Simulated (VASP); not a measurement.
# Te2Mo in VASP: notebook

One slab, Te2Mo, is run at these levels: PBE; tasks: single point.

All numbers are computed with VASP 6.6.1; they aren't measurements. Logs are shortened: lines on timing, memory, paths and dates and some standing lists are left out, and cuts for length are marked.

## Step 1: The structure

The cell holds a slab with vacuum, 3 atoms: a = 3.530 Å, b = 3.530 Å, c = 30.998 Å, α = 90.00°, β = 90.00°, γ = 120.00°.

The cell was built by a generator and needn't be a form met in nature.

## Step 2: Single point, PBE

Input file INCAR:

```
SYSTEM = Te2Mo
PREC = Accurate ; ENCUT = 520
EDIFF = 1E-6 ; ISMEAR = -1
SIGMA = 0.02 ; LREAL = .False.
LASPH = .True. ; NELM = 100
ALGO = Fast ; ISIF = 2
LWAVE = .False. ; LCHARG = .False.
LDIPOL = .True. ; IDIPOL = 3
DIPOL = 0.5 0.5 0.290 ; GGA = PE
NBANDS = 20
```

Input file KPOINTS:

```
Automatic mesh
0
Gamma
  6 6 1
  0 0 0
```

Input file POSCAR:

```
Te2Mo
1.0
    3.5304964519      0.0000000000      0.0000000000
   -1.7652482259      3.0574996153      0.0000000000
    0.0000000000      0.0000000000     30.9977795776
Mo Te
1 2
Direct
    0.0000000000      0.0000000000      0.2903433769
    0.3333333333      0.6666666667      0.3493060012
    0.6666666667      0.3333333333      0.2313807527
```

Potentials or basis: VASP PAW PBE potentials, release 64 (Mo_sv, Te).

On the command line:

```
$ cat potpaw_PBE.64/Mo_sv/POTCAR potpaw_PBE.64/Te/POTCAR > POTCAR
$ mpirun -np 1 vasp_std > vasp.out
```

OUTCAR:

```text
SYSTEM = Te2Mo
   PREC = Accurate
   ENCUT = 520
   EDIFF = 1E-6
   ISMEAR = -1
   LREAL = .False.
   LASPH = .True.
   NELM = 100
   ISIF = 2
   GGA = PE

 ion  position               nearest neighbor table
   1  0.000  0.000  0.290-   3 2.74   3 2.74   3 2.74   2 2.74   2 2.74   2 2.74
   2  0.333  0.667  0.349-   1 2.74   1 2.74   1 2.74
   3  0.667  0.333  0.231-   1 2.74   1 2.74   1 2.74

  LATTYP: Found a hexagonal cell.
 ALAT       =     3.5304964519
 C/A-ratio  =     8.7800058717

  Lattice vectors:

 A1 = (   3.5304964519,   0.0000000000,   0.0000000000)
 A2 = (  -1.7652482259,   3.0574996153,   0.0000000000)
 A3 = (   0.0000000000,   0.0000000000,  30.9977795776)

Analysis of symmetry for initial positions (statically):
=====================================================================
 Subroutine PRICEL returns:
 Original cell was already a primitive cell.

 Routine SETGRP: Setting up the symmetry group for a
 hexagonal supercell.

 Subroutine GETGRP returns: Found 12 space group operations
 (whereof  6 operations were pure point group operations)
 out of a pool of 24 trial point group operations.

The static configuration has the point symmetry C_3v.
 The point group associated with its full space group is D_3d.

Analysis of symmetry for dynamics (positions and initial velocities):
=====================================================================
 Subroutine PRICEL returns:
 Original cell was already a primitive cell.

 Routine SETGRP: Setting up the symmetry group for a
 hexagonal supercell.

 Subroutine GETGRP returns: Found 12 space group operations
 (whereof  6 operations were pure point group operations)
 out of a pool of 24 trial point group operations.

The dynamic configuration has the point symmetry C_3v.
 The point group associated with its full space group is D_3d.

 Subroutine INISYM returns: Found 12 space group operations
 (whereof  6 operations are pure point group operations),
 and found     1 'primitive' translations

----------------------------------------------------------------------------------------

                                     Primitive cell

  volume of cell :     334.6053

  direct lattice vectors                    reciprocal lattice vectors
     3.530496452  0.000000000  0.000000000     0.283246284  0.163532318  0.000000000
    -1.765248226  3.057499615  0.000000000     0.000000000  0.327064636  0.000000000
     0.000000000  0.000000000 30.997779578     0.000000000  0.000000000  0.032260375
[... 67 lines left out ...]
   NELM   =    100;   NELMIN=  2; NELMDL= -5     # of ELM steps
   EDIFF  = 0.1E-05   stopping-criterion for ELM
   LREAL  =      F    real-space projection
[... 7 lines left out ...]
   TEBEG  =    0.0;   TEEND  =   0.0 temperature during run
   PSTRESS=    0.0 pullay stress
   NELECT =      26.0000    total number of electrons
   NUPDOWN=      -1.0000    fix difference up-down
   EMIN   =  10.00;   EMAX   =-10.00  energy-range for DOS
   EFERMI =   0.00;   METHOD = LEGACY
   ISMEAR =    -1;   SIGMA  =   0.02  broadening in eV -4-tet -1-fermi 0-gaus
   EFERMI_NEDOS =   21; number of points for ismear=-14 and -15
   IALGO  =     68    algorithm
   IMIX   =      4    mixing-type and parameters
     AMIX     =   0.40;   BMIX     =  1.00
     AMIX_MAG =   1.60;   BMIX_MAG =  1.00
  volume/ion in A,a.u.               =     111.54       752.68
  Fermi-wavevector in a.u.,A,eV,Ry     =   0.698589  1.320142  6.640003  0.488026
  Thomas-Fermi vector in A             =   1.782234
   LORBIT       =      0    0 simple, 1 ext, 2 COOP (PROOUT), +10 PAW based schemes
   GGA     = PE    functional components
   LHFCALC =     F    Hartree Fock is set to
   AEXX    =    0.0000 exact exchange contribution
   IVDW    =     0    specifies the selected vdW correction
   LEPSILON=     F    determine dielectric tensor
   LRPA    =     F    only Hartree local field effects (RPA)
 non-spin polarized calculation
 RMM-DIIS sequential band-by-band and
  energy-cutoff  :      520.00
  volume of cell :      334.61
 maximum number of plane-waves:      9115
 NGX is ok and might be reduce to    28
   NGX = 13   NGY = 13   NGZ =115

 dipolmoment           0.000000      0.000000     -0.000005 electrons x Angstroem

 number of electron      25.9999999 magnetization

 dipolmoment           0.000000      0.000000      0.000004 electrons x Angstroem

 Free energy of the ion-electron system (eV)
  ---------------------------------------------------
  ext. energy  EPLUGINS =         0.00000000
  ---------------------------------------------------
  free energy    TOTEN  =       -17.50255177 eV

  energy without entropy =      -17.49835785  energy(sigma->0) =      -17.50045481

 E-fermi :  -1.1573     XC(G=0):  -2.7563

 val. band max:       -1.7822428195   @ k =   0.3333   0.1667   0.0000
 cond. band min:      -1.1523419839   @ k =   0.3333   0.3333   0.0000
 fundamental gap:      0.6299008355
 Fermi energy:        -1.1572836990

 k-point     1 :       0.0000    0.0000    0.0000
  band No.  band energies     occupation
      1     -62.7252      2.00000
      2     -36.8207      2.00000
      3     -36.7931      2.00000
      4     -36.7931      2.00000
      5     -14.5710      2.00000
      6     -13.7383      2.00000
[... 150 lines left out ...]
     19       4.8864      0.00000
     20       4.8893      0.00000

------------------------ aborting loop because EDIFF is reached ----------------------------------------

 vacuum level on the upper side and lower side of the slab       (xc-potential included)        -0.007        -0.007

  FORCE on cell =-STRESS in cart. coord.  units (eV):
  Direction    XX          YY          ZZ          XY          YZ          ZX
  --------------------------------------------------------------------------------------
  -------------------------------------------------------------------------------------
  Total       -0.0785072     -0.0785072      1.1648223     -0.0000000      0.0000000     -0.0000000
  in kB       -0.3759127     -0.3759127      5.5774729     -0.0000000      0.0000000     -0.0000000
  external PRESSURE =       1.6085491 kB  Pullay stress =       0.0000000 kB

 VOLUME and BASIS-vectors are now :
 -----------------------------------------------------------------------------
  energy-cutoff  :      520.00
  volume of cell :      334.61
      direct lattice vectors                 reciprocal lattice vectors
     3.530496452  0.000000000  0.000000000     0.283246284  0.163532318  0.000000000
    -1.765248226  3.057499615  0.000000000     0.000000000  0.327064636  0.000000000
     0.000000000  0.000000000 30.997779578     0.000000000  0.000000000  0.032260375

 POSITION                                       TOTAL-FORCE (eV/Angst)
 -----------------------------------------------------------------------------------
      0.00000      0.00000      9.00000        -0.000000      0.000000     -0.000000
     -0.00000      2.03833     10.82771         0.000000     -0.000000      0.321219
      1.76525      1.01917      7.17229        -0.000000      0.000000     -0.321219
 -----------------------------------------------------------------------------------
    total drift:                               -0.000000     -0.000000      0.000072

  FREE ENERGIE OF THE ION-ELECTRON SYSTEM (eV)
  ---------------------------------------------------
  free  energy   TOTEN  =       -17.5025517739 eV

  energy  without entropy=      -17.4983578542  energy(sigma->0) =      -17.50045481

 vacuum level on the upper side and lower side of the slab         2.884         2.884
```

OSZICAR:

```text
N       E                     dE             d eps       ncg     rms          rms(c)
DAV:   1     0.132990403618E+03    0.13299E+03   -0.12041E+04   392   0.944E+02
DAV:   2    -0.823501189908E+01   -0.14123E+03   -0.13902E+03   428   0.188E+02
DAV:   3    -0.179872184342E+02   -0.97522E+01   -0.96831E+01   376   0.440E+01
[... 14 lines left out ...]
RMM:  18    -0.175025317733E+02   -0.17367E-04   -0.16130E-06   261   0.529E-03    0.324E-03
RMM:  19    -0.175025471833E+02   -0.15410E-04   -0.96272E-07   243   0.364E-03    0.226E-03
RMM:  20    -0.175025485931E+02   -0.14098E-05   -0.19321E-07   168   0.169E-03    0.199E-03
RMM:  21    -0.175025507836E+02   -0.21905E-05   -0.67359E-08   181   0.163E-03    0.579E-04
RMM:  22    -0.175025517739E+02   -0.99030E-06   -0.49029E-08   140   0.118E-03
   1 F= -.17502552E+02 E0= -.17500455E+02  d E =-.419392E-02
```

It took 61 s on 1 thread of Intel Xeon 6975P-C (Granite Rapids), shared host; peak memory 0.43 GiB.

What came out:

- Free energy: -17.5026 eV
- Largest force: 0.321 eV/Å
- Band gap on the k mesh: none (metal or under the smearing width)

Forces in eV/Å, atoms in the order of the input:
```
Mo   0.000  0.000  0.000
Te   0.000  0.000  0.321
Te   0.000  0.000 -0.321
```

Levels at points of the mesh, in eV from the Fermi level:
| k point | band 11 | band 12 | band 13 | band 14 | band 15 | band 16 |
| --- | --- | --- | --- | --- | --- | --- |
| (0.00, 0.00, 0.00) | -1.39 | -1.02 | -1.02 | 1.08 | 1.08 | 3.34 |
| (0.50, 0.00, 0.00) | -2.57 | -2.03 | -0.94 | 0.38 | 0.82 | 2.65 |

## Step 3: Single point, PBE, non-collinear spin, zero start, spin-orbit coupling

Input file INCAR:

```
ALGO     = Normal         # electronic algorithm
DIPOL    = 0.5 0.5 0.290
EDIFF    = 1E-6           # SCF threshold, eV
ENCUT    = 520            # plane-wave cutoff, eV
GGA      = PE             # functional
GGA_COMPAT= F            
IDIPOL   = 3            
ISIF     = 2              # what is computed and relaxed
ISMEAR   = -1             # smearing method
LASPH    = T              # aspherical terms in the spheres
LCHARG   = F              # write CHGCAR
LDIPOL   = T            
LMAXMIX  = 4              # l up to which the mixer works
LNONCOLLINEAR= T              # non-collinear magnetism
LORBIT   = 11             # projections on sites
LORBMOM  = T            
LREAL    = F              # projectors in reciprocal space
LSORBIT  = T              # spin-orbit coupling
LWAVE    = F              # write WAVECAR
MAGMOM   = 0 0 0 0 0 0 0 0 0 # initial moments
NBANDS   = 39             # bands
NELM     = 150            # most SCF steps
PREC     = Accurate       # precision mode
SIGMA    = 0.02           # smearing width, eV
```

Input file KPOINTS:

```
k-points
0
Gamma
  6 6 1
```

POSCAR is that of step 2.

Potentials or basis: VASP PAW PBE potentials, release 64 (Mo_sv, Te).

On the command line:

```
$ cat potpaw_PBE.64/Mo_sv/POTCAR potpaw_PBE.64/Te/POTCAR > POTCAR
$ mpirun -np 1 vasp_ncl > vasp.out
```

Wall time 5.8 min (1 thread of Intel Xeon 6975P-C (Granite Rapids), shared host); peak memory 1.1 GiB.

It converged, with:

| Quantity | Value |
| --- | --- |
| Free energy | -17.8146 eV |
| Largest force | 0.331 eV/Å |
| Net moment | 0.00 μB per cell |
| Valence electrons inside the program's atomic spheres | Mo 12.35; Te 3.41 |

Forces on the atoms (eV/Å):
```
Mo   0.000  0.000  0.000
Te   0.000  0.000  0.331
Te   0.000  0.000 -0.331
```

Moments on the atoms (μB; x, y, z):
```
Mo  0.00 0.00 0.00
Te  0.00 0.00 0.00
Te  0.00 0.00 0.00
```
